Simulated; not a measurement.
Here is an unrelaxed guess for Zn₄S₃O.

```cif
data_structure
_symmetry_space_group_name_H-M 'P 1'
_symmetry_Int_Tables_number 1
_cell_length_a 6.3370
_cell_length_b 6.3370
_cell_length_c 6.3370
_cell_angle_alpha 131.810
_cell_angle_beta 131.810
_cell_angle_gamma 70.529
_cell_volume 138.52
loop_
_atom_site_label
_atom_site_type_symbol
_atom_site_fract_x
_atom_site_fract_y
_atom_site_fract_z
_atom_site_occupancy
Zn1 Zn 0.00000 0.50000 0.50000 1
Zn2 Zn 0.75000 0.75000 0.00000 1
Zn3 Zn 0.50000 0.00000 0.50000 1
Zn4 Zn 0.25000 0.25000 0.00000 1
S1 S 0.75000 0.25000 0.50000 1
S2 S 0.25000 0.75000 0.50000 1
S3 S 0.00000 0.00000 0.00000 1
O1 O 0.50000 0.50000 0.00000 1
```

Computed with an electronic-structure code, DFT PBE, scalar-relativistic, plane waves, PAW. Cutoff 420 eV; k points 6×6×6 on the computed 8-atom cell (Γ-centred); Gaussian smearing, width 0.10 eV; no spin polarisation.

The zero of energy is the elements' standard structures at the same level (O₂ as a molecule); no fitted shifts are applied.

**Question.** Estimate its pressure, forces and energy as it stands.

**Answer.** The pressure is -9.6 GPa (the mean over three directions, positive in compression), the largest force is 0.73 eV/Å, and the energy is −0.48 eV/atom against the elements. The shortest distance is 2.59 Å.

**Question.** Is it a good guess?

**Answer.** A fair one: relaxing gains about 0.15 eV/atom (the start's value is from the coarse mesh, so the gain is rough) in 11 ionic steps and ends at −0.63 eV/atom on the finer mesh. The symmetry stays I4/mmm (No. 139). The volume per atom shrinks by 12.7 %, from 17.3 to 15.1 Å³. The shortest distance goes from 2.59 Å (Zn–O and Zn–S) to 2.05 Å (Zn–O). Conventional cell: a = 4.901 Å, c = 10.064 Å. Zn on a site of symmetry mmm has 2 O at 2.45 Å and 4 S at 2.45–2.52 Å; S on a site of symmetry -4m2 is surrounded by 6 Zn at 2.50–2.52 Å; around O lie 2 Zn at 2.05 Å and 4 Zn at 2.45 Å; 2 more sites not described.

The last run used a 12×12×12 mesh for its 8-atom cell and Gaussian smearing of 0.10 eV. The reference form of S is held partly by dispersion forces, which this level lacks. The relaxation can't lower the symmetry of the start, and the grade says only how near the guess is to its own end. A structure relaxed within its symmetry needn't be a true minimum. Another cell of Zn4S3O relaxed alike, in I-42m, lies 298 meV/atom lower, so this cell isn't the stable form at this level.

Wall-clock times with 8 atoms in the input, where recorded: PBE single point (3 runs), 7.8 to 31 s each; PBE cell relaxation (3 runs), 55 s to 2.6 min each. They ran on one thread of Intel Xeon Platinum 8488C (Sapphire Rapids). Launch command: `dft run input.yaml --threads 1 --pin off --max-ram 2560MiB --backend cpu --events-out ev --progress --plain --runs-dir out`. The times give a sense of scale, and aren't a controlled comparison. The hosts were shared with other jobs. The program was a development build.
